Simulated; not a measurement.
AsSI (Janus 2H monolayer) was relaxed with 5 functionals, cell and atoms free, the symmetry of the start kept (meshes: PBE 12×12×1, r2SCAN 12×12×1, PBEsol 12×12×1, LDA 12×12×1, HSE06 6×6×1). No spin polarisation and no zero-point or thermal motion; the cell was built from a prototype and may be hypothetical.

The HSE06 result:
```
As S I
1.0
     3.70289    0.00000    0.00000
    -1.85145    3.20680    0.00000
     0.00000    0.00000   30.09009
As S I
1 1 1
Direct
  0.33333 0.66667 0.30761
  0.66667 0.33333 0.35327
  0.66667 0.33333 0.23643
```
The sheet repeats along a and b alone.

In-plane lattice: a = 3.703 Å, b = 3.703 Å, γ = 120.0°; thickness between the outer nuclei 3.52 Å. As is surrounded by 3 S at 2.54 Å and 3 I at 3.03 Å; S is surrounded by 3 As at 2.54 Å; I is surrounded by 3 As at 3.03 Å.

**Question.** Order the functionals by the relaxed area, smallest first.
A. LDA
B. PBEsol
C. r2SCAN
D. HSE06
E. PBE

**Answer.** A (3.81 Å²/atom), B (3.88 Å²/atom), D (3.96 Å²/atom), C (4.00 Å²/atom), E (4.05 Å²/atom).

**Question.** How does the cell change with r2SCAN?

**Answer.** a = 3.724 Å; the area differs by +1.1 % from HSE06's. As is surrounded by 3 S at 2.56 Å and 3 I at 3.05 Å; S is surrounded by 3 As at 2.56 Å; I is surrounded by 3 As at 3.05 Å.

**Question.** How does the cell change with LDA?

**Answer.** a = 3.633 Å; the area differs by -3.7 % from HSE06's. As has 3 S at 2.52 Å and 3 I at 2.99 Å; S has 3 As at 2.52 Å; I has 3 As at 2.99 Å.

**Question.** Held at the r2SCAN cell, what mean stress do LDA and PBE find, and does its sign point to their own minimum?

**Answer.** Yes. LDA -2.14 N/m, and its relaxed area is -4.8 % from r2SCAN's; PBE +0.47 N/m, and its relaxed area is +1.1 % from r2SCAN's. Compression counts positive, so a positive stress asks for a larger cell.

Wall times with 3 atoms in the input: LDA single point, 6.4 s; PBE band structure, 8.5 s; LDA relaxation, 22 s; PBEsol relaxation, 23 s; r2SCAN relaxation, 39 s; PBE relaxation, 51 s; HSE06 relaxation, 6.3 min. They ran on 4 threads of Arm Neoverse V1. Launch command: `dft run input.yaml --threads 4 --pin off --max-ram 5529MiB --backend cpu --events-out ev --progress --plain --runs-dir out`. This isn't a like-for-like benchmark. The hosts were shared, so the times are rough. The program was a development build.
